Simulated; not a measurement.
The calculation used DFT PBE, scalar-relativistic, plane waves, PAW. All cells share a 420 eV cutoff and Γ-centred k meshes spaced at most about 0.3 Å⁻¹ (2π included). No spin polarisation.

These are static total energies at zero pressure.

Problem. Order these relaxed structures of Zr₂TiO₆ by energy, lowest first, with the energy over the lowest of them.
A. Space group I4/mmm (No. 139), tetragonal, a = 3.556 Å, c = 15.096 Å. Zr is surrounded by 8 O at 2.19–2.20 Å and 4 Ti at 3.53 Å; around Ti lie 8 O at 2.14 Å and 8 Zr at 3.53 Å; around O on a site of symmetry 2mm lie 2 Ti at 2.14 Å, 2 Zr at 2.19 Å and 6 O at 2.40–2.57 Å; around O on a site of symmetry -4m2 lie 4 Zr at 2.20 Å and 6 O at 2.51–2.57 Å.
B. Space group C2 (No. 5), monoclinic, a = 6.178 Å, b = 3.644 Å, c = 8.574 Å, β = 90.6°. Around Zr lie 8 O at 2.16–2.25 Å, 2 Ti at 3.34–3.46 Å, 9 Zr at 3.59–3.66 Å and 1 Ti at 3.67 Å; Ti has 2 O at 1.92 Å, 4 O at 2.05–2.15 Å, 2 O at 2.50 Å, 4 Zr at 3.34–3.46 Å, 6 Ti at 3.59–3.64 Å and 2 Zr at 3.67 Å; O on its first site is surrounded by 1 Ti at 1.92 Å, 1 Ti at 2.15 Å, 1 Zr at 2.16 Å, 6 O at 2.42–2.56 Å and 1 Ti at 2.50 Å; around O on its second site lie 4 Zr at 2.19–2.25 Å and 6 O at 2.55–2.58 Å; 1 more site not described.
C. Space group P-3m1 (No. 164), trigonal, a = 3.578 Å, c = 8.595 Å. Around Zr lie 8 O at 2.17–2.27 Å and 3 Ti at 3.47 Å; Ti has 2 O at 2.03 Å, 6 O at 2.15 Å and 6 Zr at 3.47 Å; O on its first site is surrounded by 3 Ti at 2.15 Å, 1 Zr at 2.17 Å and 6 O at 2.40–2.51 Å; O on its second site has 4 Zr at 2.20–2.27 Å and 6 O at 2.56 Å; 1 more site not described.

Solution. B (0 meV/atom), C (10 meV/atom), A (27 meV/atom). Counting O atoms around Ti and Zr (those within 1.25 times the shortest such distance or 1.15 times the sum of covalent radii; a plus sign parts nearer from farther groups): B has Zr 8, Ti 6+2; C has Zr 8, Ti 8; A has Zr 8, Ti 8. Origin: A and C, invented; B, invented, then shaken at random and relaxed again. Shaken at random and relaxed again, C falls into B, 10 meV/atom lower, so it is a saddle point or a shallow minimum.

Cells without such a test can be saddle points. Some candidate types were left out of the draw beforehand, so a known form may be missing.
